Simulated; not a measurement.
# CoP (Fm-3m): reference runs

Aim: a first look at CoP with PBE, on the cell as given and on a disturbed one.

Program: an electronic-structure code. These are calculated values, not measurements. Logs are shortened: lines on timing, memory, paths and dates and some standing lists are left out, and cuts for length are marked.

**1. The structure**

It takes space group Fm-3m (No. 225, cubic). Conventional cell: a = 4.622 Å, b = 4.622 Å, c = 4.622 Å, α = 90.00°, β = 90.00°, γ = 90.00°. Around Co (site symmetry m-3m) lie 6 P at 2.31 Å. P (site symmetry m-3m) has 6 Co at 2.31 Å as nearest neighbours.

The cell was built by a generator and needn't be a form met in nature.

**2. Single point, PBE, collinear spin, ferromagnetic start**

input.yaml reads:

```yaml
crystal:
  lattice:
    - [0.0, 2.31079, 2.31079]
    - [2.31079, 0.0, 2.31079]
    - [2.31079, 2.31079, 0.0]
  atoms:
    - { symbol: Co, position: [0.5, 0.5, 0.5], spin: 2.0 }
    - { symbol: P, position: [0.0, 0.0, 0.0] }
hamiltonian:
  xc: pbe
  pseudopotentials: { kind: paw }
magnetization:
  spin_polarized: true
kpoints:
  mp_grid: { grid: [10, 10, 10] }
scf:
  occupations: { method: fermi_dirac, width: 0.05 }
output:
  forces: true
  stress: true
  eigenvalues: true
```

Potentials or basis: built-in PAW.

Launch:

```sh
dft run input.yaml --threads 2 --pin off --max-ram 5632MiB --backend cpu --events-out ev --progress --plain --runs-dir out
```

What it wrote:

```text
Warning: RAYON_NUM_THREADS=2 ignored (pool sized by the plan → 2); use --threads N
Engine: dft, x86_64-unknown-linux-gnu
Pseudopotentials: kind: paw
Pseudopotential: Co, paw, valence charge 17, recommended cutoff 420 eV (normal), Co.paw
Pseudopotential: P, paw, valence charge 5, recommended cutoff 420 eV (normal), P.paw
Functional definition: PBE
  parameter kappa = 0.804
  parameter beta = 0.06672455060314922
  exchange = pbe_x(kappa = kappa, mu = beta*pi^2/3)
  correlation = pbe_c(beta = beta)
Crystal: 2 atoms, lattice volume = 24.678 Å³
Basis set: ecut = 420 eV, 531 PW (Γ), exchange–correlation on 48×48×48 points (8 copies of the dense FFT grid, shifted against one another)
Bands: 16, of which v1, the nominal top of the filled ones, is band 11 counted from 1 (10 counted from 0)
Symmetry: 48 space group operations
Space group: Fm-3m (ITA 225), of the structure as read, at distance tolerance 2.9e-5 Å
Magnetic group: BNS 225.116 (UNI 1618), of the structure as read, at distance tolerance 2.9e-5 Å
k-points: 47 of 1000
Non-local potential: Co, projectors of the file, l = 0: 3, l = 1: 2, l = 2: 3, l = 3: 1
Non-local potential: P, projectors of the file, l = 0: 2, l = 1: 2, l = 2: 2
PAW form: soft (Blöchl's): semilocal exchange-correlation on the pseudo side does not see the compensation charge
PAW one-centre angular grid: Co, 590 points (default); XC on 64 Gauss nodes
PAW one-centre angular grid: P, 110 points (default); XC on 64 Gauss nodes
Initial density: superposition of atomic densities (chi_scale 0.1, normalization cell)
Starting moments: Σ|m| = 2 μB on 1 of 2 sites
Initial wavefunctions: pseudopotential atomic-orbital guess
Functional: x = pbe(κ = 0.804, μ = 0.2195149727645171), c = pbe(β = 0.06672455060314922)
iter 1 solved again at ethr=3.00e-3 eV; its pass at ethr=3.10e-3 eV (dr2=6.59e-1 eV) is discarded
SCF iter   1: F=—  HF=-5880.814713 eV  |F-HF|=—  |Δ(HF+E_count)|=         —  Δρ=1.03e-1 (↑1.03e-1 ↓4.26e-2)  dr2=6.66e-1  dr2_m=1.11e0  M=1.152 μB ∫|m|=1.191 μB  β_m=0.30  ethr=3.00e-3  ⟨swp⟩=1.0  Hψ=9834  notcnv=0
Mixer restart at iter 1: flushing history
preconditioner: auto → none  [metal: Δε(μ)=0.005 eV  Ē_g=9.354 eV  σ=0.050 eV  W_gap=0.03  n_scr=8 (ndim 8)  ℏωp=28.0 eV  f_vac=0.000  D(μ)=3.08/eV (n_scr^D=58)  sad-step TF]
SCF iter   2: F=—  HF=-5880.593373 eV  |F-HF|=—  |Δ(HF+E_count)|=   2.21e-1  Δρ=7.27e-2 (↑5.99e-2 ↓7.27e-2)  dr2=8.59e-2  dr2_m=9.58e-1  M=0.984 μB ∫|m|=1.018 μB  β_m=0.63  ethr=3.00e-3  ⟨swp⟩=2.4  Hψ=2290  notcnv=0
SCF iter   3: F=—  HF=-5881.548440 eV  |F-HF|=—  |Δ(HF+E_count)|=   9.55e-1  Δρ=7.92e-2 (↑6.67e-2 ↓7.92e-2)  dr2=8.07e-2  dr2_m=1.19e0  M=0.490 μB ∫|m|=0.532 μB  β_m=0.82  ethr=3.91e-4  ⟨swp⟩=3.1  Hψ=3671  notcnv=0  defer=23
SCF iter   4: F=-5881.643866 eV  HF=-5881.647224 eV  |F-HF|=3.36e-3  |Δ(HF+E_count)|=   9.88e-2  Δρ=6.26e-2 (↑6.26e-2 ↓3.76e-2)  dr2=2.28e-1  dr2_m=5.32e-1  M=0.256 μB ∫|m|=0.285 μB  β_m=0.71  ethr=3.67e-4  ⟨swp⟩=2.8  Hψ=2972  notcnv=0  defer=25
SCF iter   5: F=-5881.008995 eV  HF=-5881.710529 eV  |F-HF|=7.02e-1  |Δ(HF+E_count)|=   6.33e-2  Δρ=7.92e-2 (↑1.55e-2 ↓7.92e-2)  dr2=1.52e0  dr2_m=2.62e-1  M=0.161 μB ∫|m|=0.187 μB  β_m=0.09  ethr=3.67e-4  ⟨swp⟩=3.0  Hψ=3682  notcnv=0  defer=26  recentre
SCF iter   6: F=-5881.752119 eV  HF=-5881.348999 eV  |F-HF|=4.03e-1  |Δ(HF+E_count)|=   3.62e-1  Δρ=3.42e-2 (↑2.98e-2 ↓3.42e-2)  dr2=6.10e-2  dr2_m=1.89e-1  M=0.125 μB ∫|m|=0.148 μB  β_m=0.12  ethr=3.67e-4  ⟨swp⟩=2.9  Hψ=3184  notcnv=0  defer=32
SCF iter   7: F=-5881.909541 eV  HF=-5881.991149 eV  |F-HF|=8.16e-2  |Δ(HF+E_count)|=   6.42e-1  Δρ=2.67e-2 (↑2.67e-2 ↓2.47e-2)  dr2=1.02e-1  dr2_m=1.29e-1  M=-0.066 μB ∫|m|=0.067 μB  β_m=0.38  ethr=2.77e-4  ⟨swp⟩=3.6  Hψ=3821  notcnv=0  defer=35
SCF iter   8: F=-5881.936932 eV  HF=-5881.937221 eV  |F-HF|=2.89e-4  |Δ(HF+E_count)|=   5.39e-2  Δρ=6.10e-3 (↑6.10e-3 ↓5.44e-3)  dr2=4.00e-2  dr2_m=6.48e-4  M=0.024 μB ∫|m|=0.040 μB  β_m=0.54  ethr=2.77e-4  ⟨swp⟩=2.4  Hψ=3452  notcnv=0  defer=34
SCF iter   9: F=-5881.945189 eV  HF=-5881.949051 eV  |F-HF|=3.86e-3  |Δ(HF+E_count)|=   1.18e-2  Δρ=4.19e-3 (↑4.19e-3 ↓2.96e-3)  dr2=9.64e-3  dr2_m=5.37e-4  M=0.023 μB ∫|m|=0.036 μB  β_m=0.38  ethr=1.82e-4  ⟨swp⟩=2.2  Hψ=2484  notcnv=0  defer=36
SCF iter  10: F=-5881.949300 eV  HF=-5881.950041 eV  |F-HF|=7.41e-4  |Δ(HF+E_count)|=   9.90e-4  Δρ=2.14e-3 (↑2.14e-3 ↓1.65e-3)  dr2=7.92e-4  dr2_m=6.27e-4  M=0.027 μB ∫|m|=0.039 μB  β_m=0.32  ethr=4.38e-5  ⟨swp⟩=2.0  Hψ=2225  notcnv=0  defer=36
SCF iter  11: F=-5881.949645 eV  HF=-5881.949607 eV  |F-HF|=3.81e-5  |Δ(HF+E_count)|=   4.34e-4  Δρ=1.71e-3 (↑1.06e-3 ↓1.71e-3)  dr2=2.62e-4  dr2_m=3.70e-4  M=0.014 μB ∫|m|=0.023 μB  β_m=0.66  ethr=3.60e-6  ⟨swp⟩=2.2  Hψ=2382  notcnv=0  defer=36
SCF iter  12: F=-5881.949349 eV  HF=-5881.949475 eV  |F-HF|=1.26e-4  |Δ(HF+E_count)|=   1.32e-4  Δρ=1.52e-3 (↑1.52e-3 ↓7.16e-4)  dr2=9.58e-4  dr2_m=4.32e-5  M=0.005 μB ∫|m|=0.007 μB  β_m=0.76  ethr=1.19e-6  ⟨swp⟩=2.5  Hψ=2603  notcnv=0  defer=36
SCF iter  13: F=-5881.949861 eV  HF=-5881.949850 eV  |F-HF|=1.08e-5  |Δ(HF+E_count)|=   3.75e-4  Δρ=2.12e-4 (↑2.12e-4 ↓1.92e-4)  dr2=3.10e-6  dr2_m=8.57e-6  M=0.001 μB ∫|m|=0.002 μB  β_m=0.87  ethr=1.19e-6  ⟨swp⟩=2.4  Hψ=2548  notcnv=0  defer=36
SCF iter  14: F=-5881.949863 eV  HF=-5881.949865 eV  |F-HF|=1.35e-6  |Δ(HF+E_count)|=   1.43e-5  Δρ=1.20e-4 (↑3.74e-5 ↓1.20e-4)  dr2=4.97e-6  dr2_m=4.65e-7  M=-0.000 μB ∫|m|=0.000 μB  β_m=0.94  ethr=1.41e-8  ⟨swp⟩=2.0  Hψ=2661  notcnv=0  defer=36
SCF iter  15: F=-5881.949866 eV  HF=-5881.949866 eV  |F-HF|=8.05e-8  |Δ(HF+E_count)|=   1.43e-6  Δρ=1.93e-5 (↑1.93e-5 ↓3.79e-6)  dr2=1.06e-7  dr2_m=1.48e-8  M=-0.000 μB ∫|m|=0.000 μB  β_m=0.84  ethr=1.41e-8  ⟨swp⟩=2.0  Hψ=2130  notcnv=0  defer=36
SCF iter  16: F=-5881.949866 eV  HF=-5881.949866 eV  |F-HF|=5.37e-11  |Δ(HF+E_count)|=   2.17e-9  Δρ=1.86e-6 (↑1.83e-6 ↓1.86e-6)  dr2=7.17e-11  dr2_m=7.40e-10  M=-0.000 μB ∫|m|=0.000 μB  β_m=0.87  ethr=4.81e-10  ⟨swp⟩=2.1  Hψ=1965  notcnv=0  defer=36
SCF iter  17: F=-5881.949866 eV  HF=-5881.949866 eV  |F-HF|=1.46e-11  |Δ(HF+E_count)|=  1.47e-10  Δρ=2.09e-7 (↑2.09e-7 ↓1.61e-7)  dr2=1.97e-11  dr2_m=2.86e-12  M=0.000 μB ∫|m|=0.000 μB  β_m=0.94  ethr=1.00e-12  ⟨swp⟩=2.1  Hψ=2377  notcnv=0  defer=36
SCF iter  18: F=-5881.949866 eV  HF=-5881.949866 eV  |F-HF|=1.72e-10  |Δ(HF+E_count)|=  2.09e-11  Δρ=5.00e-7 (↑5.00e-7 ↓4.91e-7)  dr2=1.94e-10  dr2_m=7.99e-14  M=0.000 μB ∫|m|=0.000 μB  ethr=1.00e-12  ⟨swp⟩=2.9  Hψ=4187  notcnv=0
SCF 1 converged in 18 iterations: F = -5881.949866 eV  dr2 = 1.94e-10
at 3 of the mixer's solves, the last at iteration 9, it left a direction of its history that read negative out of its fit and stepped the other way along it
the search or the solves at the SCF's close seem to have found levels that the self-consistency loop had missed (the run counts 1). By its estimate they hold under 1e-12 electrons; where the run keeps them, the occupations were computed again with them
WARN: the starting moments were not kept: the SCF closed with an absolute magnetisation of 3.1e-7 μB, where they sum to 2 μB in size (1 site). That is at most 0.1 of that sum. Measured as dr2_m measures the in/out step, that magnetisation stands 2.0e-14 eV from none, at or under the dr2_threshold of 1.0e-7 eV: it is no larger than a step whose dr2_m would equal this threshold. The system may hold no moment; this SCF shows only that its start led to no more than that. To try another start: raise the starting moments (crystal.atoms[].spin, magnetization.per_species, magnetization.initial_magnetization, or on a non-collinear deck that types none of these the spinor_matrix: blocks that start its atoms; where the total moment is fixed, keep their sum and leave initial_magnetization as it is; typed ones take the place of any that the run laid by itself, positive ones on a crystal's lanthanoids without a Hubbard term where scf.initial_density.shell_occupations: [] is typed) or, if the notice of its spin-set hold's release reads "site moments contracting" or "site moments show no strong build", lengthen the hold (scf.mixing.spin_hold: { on: { confirm: 4 } }). Each may lead to a state that holds a moment. A second SCF, from the converged charge density, with the starting moments and any scf.initial_density.shell_occupations laid on it anew, would have followed, and was not run: the deck does not ask for one (magnetization.retry_lost_moments is false, the default). To let it run, set magnetization.retry_lost_moments: true and run the deck again, where that key's refused combinations let it; where memory then withholds it, that run's warning says so.
SCF converged after 18 iterations
Magnetization: 0.0000 μB (11.0000 up, 11.0000 down)
Absolute magnetization: 0.0000 μB (∫|ρ↑−ρ↓|, with the PAW one-centre terms)
Spin contamination: 0.0000 ħ² per cell (⟨S²⟩ above its minimum at these occupations)
Per-site moments (μB) at R_I (Å): [(8.099395726770666e-8, 0.9532008750000001), (9.874031702607016e-8, 0.9532008750000001)]
Free energy (F): -5881.949866 eV
Harris-Foulkes:  -5881.949866 eV  (|F-HF|=1.72e-10)
Internal energy: -5881.934590 eV  (E = F + TS)
E sigma→0 (E₀):  -5881.942228 eV
Entropy (-TS):   -0.015276 eV (-7.638 meV/atom)
Fermi energy:    14.571823 eV
--- Per-component energies (eV) ---
  E_band       = -271.377678
  E_kinetic    = 529.008316
  E_local      = -3601.372593  (includes V_loc(G=0)·N_el)
  E_nonlocal   = 491.447053
  E_hartree    = 1539.698040
  E_xc         = -221.540558
  E_vxc        = -267.471170  (∫ρ·V_xc dr)
  E_paw        = -2087.789290  (= ΣΔE_a)
  E_vpaw       = -502.384363  (= ΣTr[D̂ρ^β])
  E_aug_tail   = 0.000071  (compensation charges beyond the density's cutoff)
  E_ewald      = -2531.385629
  E_smearing   = -0.015276  (= −TS)
  E_closure    = 0.000000  (closes the sum)
  Σ components = -5881.949866   (vs F -5881.949866, Δ=0.00e0)
--- Forces (eV/Å), atoms counted from 1 ---
  atom   1  Co     0.00000000    -0.00000000    -0.00000000
  atom   2  P     -0.00000000     0.00000000     0.00000000
  max |Σ_I F_I| component: 1.58e-28 eV/Å
--- Stress (GPa, compression-positive) ---
       -0.008704      -0.000000       0.000000
       -0.000000      -0.008704      -0.000000
       -0.000000      -0.000000      -0.008704
  P = ⅓ Tr σ = -0.0087 GPa (-0.087 kbar)
--- Band table (eV; the first three rows and the last of 94) ---
  k-point 0 ↑: bands = ["-80.1498", "-43.4692", "-43.4692", "-43.4692", "0.3530", "12.5600", "12.5600", "12.5600", "12.6020", "12.6020", "16.1028", "16.1028", "16.1028", "24.2761", "25.0336", "25.0336"]
  k-point 1 ↑: bands = ["-80.1496", "-43.4707", "-43.4694", "-43.4694", "0.5430", "12.2844", "12.3288", "12.3288", "12.6530", "12.6530", "15.5266", "16.4358", "16.4358", "23.8852", "25.0584", "25.0584"]
  k-point 2 ↑: bands = ["-80.1492", "-43.4748", "-43.4701", "-43.4701", "1.1016", "11.2676", "11.7848", "11.7848", "12.8859", "12.8859", "14.6657", "17.1693", "17.1693", "22.4382", "24.4864", "24.4864"]
  k-point 46 ↓: bands = ["-80.1482", "-43.4814", "-43.4787", "-43.4758", "4.3847", "9.0530", "9.8045", "10.4157", "13.7906", "13.8517", "13.9294", "13.9983", "14.6209", "21.9724", "23.4014", "25.7474"]
```

Run time: 1.7 s. Hardware: 2 threads of Intel Xeon 6975P-C (Granite Rapids), shared host; peak memory 0.41 GiB.

What came out:

```
Free energy            : -5881.9499 eV
Pressure               : 0.0 GPa
Band gap on the k mesh : none (metal or under the smearing width)
Net moment             : 0.00 μB per cell
Absolute moment        : 0.00 μB per cell
```

Caveat: the starting moments collapsed, and a magnetic state may lie lower; the starting moments weren't kept.

**3. Single point, PBE, collinear spin, ferromagnetic start (atoms moved at random, drawn with an rms of 0.05 Å)**

input.yaml: that of step 2 with these lines changed.

```diff
@@ -6,4 +6,4 @@
   atoms:
-    - { symbol: Co, position: [0.5, 0.5, 0.5], spin: 2.0 }
-    - { symbol: P, position: [0.0, 0.0, 0.0] }
+    - { symbol: Co, position: [0.485937, 0.507351, 0.51721], spin: 2.0 }
+    - { symbol: P, position: [0.006692, -0.019287, -0.000774] }
 hamiltonian:
```

Potentials or basis: built-in PAW.

Launch:

```sh
dft run input.yaml --threads 2 --pin off --max-ram 5632MiB --backend cpu --events-out ev --progress --plain --runs-dir out
```

What it wrote:

```text
Warning: RAYON_NUM_THREADS=2 ignored (pool sized by the plan → 2); use --threads N
[... 9 set-up lines as earlier in the session ...]
Crystal: 2 atoms, lattice volume = 24.678 Å³
Basis set: ecut = 420 eV, 531 PW (Γ), exchange–correlation on 48×48×48 points (8 copies of the dense FFT grid, shifted against one another)
Bands: 16, of which v1, the nominal top of the filled ones, is band 11 counted from 1 (10 counted from 0)
Symmetry: 1 space group operations
Space group: P1 (ITA 1), of the structure as read, at distance tolerance 2.9e-5 Å
Magnetic group: BNS 1.1 (UNI 1), of the structure as read, at distance tolerance 2.9e-5 Å
k-points: 504 of 1000 (time reversal used)
[... 6 set-up lines as earlier in the session ...]
Starting moments: Σ|m| = 2 μB on 1 of 2 sites
[... 2 set-up lines as earlier in the session ...]
SCF iter   1: F=—  HF=-5880.808218 eV  |F-HF|=—  |Δ(HF+E_count)|=         —  Δρ=1.07e-1 (↑1.07e-1 ↓4.65e-2)  dr2=7.05e-1  dr2_m=1.23e0  M=1.117 μB ∫|m|=1.158 μB  β_m=0.30  ethr=3.10e-3  ⟨swp⟩=5.4  Hψ=82684  notcnv=0
[... 18 lines left out ...]
at 1 of the mixer's solves, the last at iteration 3, it left a direction of its history that read negative out of its fit and stepped the other way along it
WARN: the starting moments were not kept: the SCF closed with an absolute magnetisation of 1.2e-6 μB, where they sum to 2 μB in size (1 site). That is at most 0.1 of that sum. Measured as dr2_m measures the in/out step, that magnetisation stands 4.2e-13 eV from none, at or under the dr2_threshold of 1.0e-7 eV: it is no larger than a step whose dr2_m would equal this threshold. The system may hold no moment; this SCF shows only that its start led to no more than that. To try another start: raise the starting moments (crystal.atoms[].spin, magnetization.per_species, magnetization.initial_magnetization, or on a non-collinear deck that types none of these the spinor_matrix: blocks that start its atoms; where the total moment is fixed, keep their sum and leave initial_magnetization as it is; typed ones take the place of any that the run laid by itself, positive ones on a crystal's lanthanoids without a Hubbard term where scf.initial_density.shell_occupations: [] is typed) or, if the notice of its spin-set hold's release reads "site moments contracting" or "site moments show no strong build", lengthen the hold (scf.mixing.spin_hold: { on: { confirm: 4 } }). Each may lead to a state that holds a moment. A second SCF, from the converged charge density, with the starting moments and any scf.initial_density.shell_occupations laid on it anew, would have followed, and was not run: the deck does not ask for one (magnetization.retry_lost_moments is false, the default). To let it run, set magnetization.retry_lost_moments: true and run the deck again, where that key's refused combinations let it; where memory then withholds it, that run's warning says so.
SCF converged after 15 iterations
Magnetization: 0.0000 μB (11.0000 up, 11.0000 down)
Absolute magnetization: 0.0000 μB (∫|ρ↑−ρ↓|, with the PAW one-centre terms)
Spin contamination: 0.0000 ħ² per cell (⟨S²⟩ above its minimum at these occupations)
Per-site moments (μB) at R_I (Å): [(-1.7948121268659047e-8, 0.910688241193101), (4.2326862147338875e-7, 0.910688241193101)]
Free energy (F): -5881.949197 eV
Harris-Foulkes:  -5881.949197 eV  (|F-HF|=1.07e-9)
Internal energy: -5881.933869 eV  (E = F + TS)
E sigma→0 (E₀):  -5881.941533 eV
Entropy (-TS):   -0.015327 eV (-7.664 meV/atom)
Fermi energy:    14.578527 eV
--- Per-component energies (eV) ---
  E_band       = -271.590039
  E_kinetic    = 529.326889
  E_local      = -3603.704701  (includes V_loc(G=0)·N_el)
  E_nonlocal   = 491.473169
  E_hartree    = 1540.708584
  E_xc         = -221.626657
  E_vxc        = -267.581480  (∫ρ·V_xc dr)
  E_paw        = -2087.860062  (= ΣΔE_a)
  E_vpaw       = -502.523839  (= ΣTr[D̂ρ^β])
  E_aug_tail   = 0.000079  (compensation charges beyond the density's cutoff)
  E_ewald      = -2530.251169
  E_smearing   = -0.015327  (= −TS)
  E_closure    = -0.000000  (closes the sum)
  Σ components = -5881.949197   (vs F -5881.949197, Δ=0.00e0)
--- Forces (eV/Å), atoms counted from 1 ---
  atom   1  Co    -0.04933665    -0.00045805     0.00084393
  atom   2  P      0.04933877     0.00045768    -0.00084404
  max |Σ_I F_I| component: 2.12e-6 eV/Å
--- Stress (GPa, compression-positive) ---
        3.512169      -0.020836       0.044196
       -0.020836      -0.350411      -0.002723
        0.044196      -0.002723      -0.299639
  P = ⅓ Tr σ = 0.9540 GPa (9.540 kbar)
--- Band table (eV; the first three rows and the last of 1008) ---
  k-point 0 ↑: bands = ["-80.1596", "-43.4956", "-43.4720", "-43.4716", "0.3587", "12.4887", "12.4975", "12.5008", "12.5690", "12.6089", "16.1759", "16.1766", "16.2333", "24.2292", "24.9316", "25.0096"]
  k-point 1 ↑: bands = ["-80.1594", "-43.4964", "-43.4727", "-43.4722", "0.5486", "12.1191", "12.3099", "12.3815", "12.6245", "12.6365", "15.5550", "16.4974", "16.5674", "23.8520", "24.9190", "25.0301"]
  k-point 2 ↑: bands = ["-80.1591", "-43.4987", "-43.4751", "-43.4729", "1.1068", "11.1812", "11.7832", "11.8183", "12.8540", "12.8696", "14.6640", "17.2083", "17.2445", "22.4234", "24.4587", "24.4748"]
  k-point 503 ↓: bands = ["-80.1583", "-43.5045", "-43.4822", "-43.4743", "3.7078", "6.9775", "10.7943", "10.8112", "13.5762", "13.5833", "14.1526", "18.8876", "19.0560", "20.1698", "21.2143", "21.2622"]
```

Run time: 17 s. Hardware: 2 threads of Intel Xeon 6975P-C (Granite Rapids), shared host; peak memory 0.79 GiB.

Results:

```yaml
Free_energy: -5881.9492 eV
Pressure: 1.0 GPa
Largest_force: 0.049 eV/Å
Band_gap_on_the_k_mesh: none (metal or under the smearing width)
Net_moment: 0.00 μB per cell
Absolute_moment: 0.00 μB per cell
```

Forces in eV/Å, atoms in the order of the input:
```
Co  -0.049  0.000  0.001
P    0.049  0.000 -0.001
```

Caveat: the starting moments collapsed, and a magnetic state may lie lower; the starting moments weren't kept.
